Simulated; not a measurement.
The elements of this relaxed trial crystal are hidden behind letters.

```
lattice vectors (Å)
   3.4992    0.0000    0.0000
   0.0000    3.4992    0.0000
   0.0000    0.0000    5.2392
fractional positions
X 0.0000 0.0000 0.0000
Z 0.5000 0.5000 0.5000
Q 0.0000 0.5000 0.7078
Q 0.5000 0.0000 0.2922
```

Computed with an electronic-structure code, DFT PBE, scalar-relativistic, plane waves, PAW. Plane waves to 420 eV, an 8×8×6 mesh through Γ for the 4-atom cell and 0.02 eV Gaussian smearing; no spin polarisation.

- Space group: P-4m2 (No. 115)
- Conventional cell: a = 3.499 Å, c = 5.239 Å
- Volume per atom: 16.04 Å³
- Density: 2.58 g/cm³
- Formation energy: −0.268 eV/atom
- Gap on the 8×8×6 mesh of the 4-atom cell: 0.77 eV

Energies are uncorrected and count from the elements' standard states at the same level.

Question: X is a p-block element of period 3, Z is a p-block element of period 2 and Q is a p-block element of period 3. Which elements are they?

Answer: X = Al, Z = B, Q = P, so the formula is AlBP2. Density times volume gives a mean mass of 2.58 × 16.04/1.6605 = 24.9 u per atom, and this set has 24.9 u. Al is surrounded by 4 P at 2.32 Å; B is surrounded by 4 P at 2.06 Å; P has 2 B at 2.06 Å and 2 Al at 2.32 Å. Other sets within the hints have nearly the same mass, so mass alone doesn't settle it; this one was computed.

Kohn–Sham gaps at this level usually fall short of measured ones. Symmetry constrained the relaxation, so the result can be a saddle point.

Wall-clock times with 4 atoms in the input, where recorded: PBE single point, 3 s; PBE cell relaxation (2 runs), 22 to 24 s each. They ran on one thread of AMD EPYC 7R43 (Zen 3). Launch command: `dft run input.yaml --threads 1 --pin off --max-ram 2560MiB --backend cpu --events-out ev --progress --plain --runs-dir out`. The times give a sense of scale, and aren't a controlled comparison. The hosts were shared, and the program was a development build.
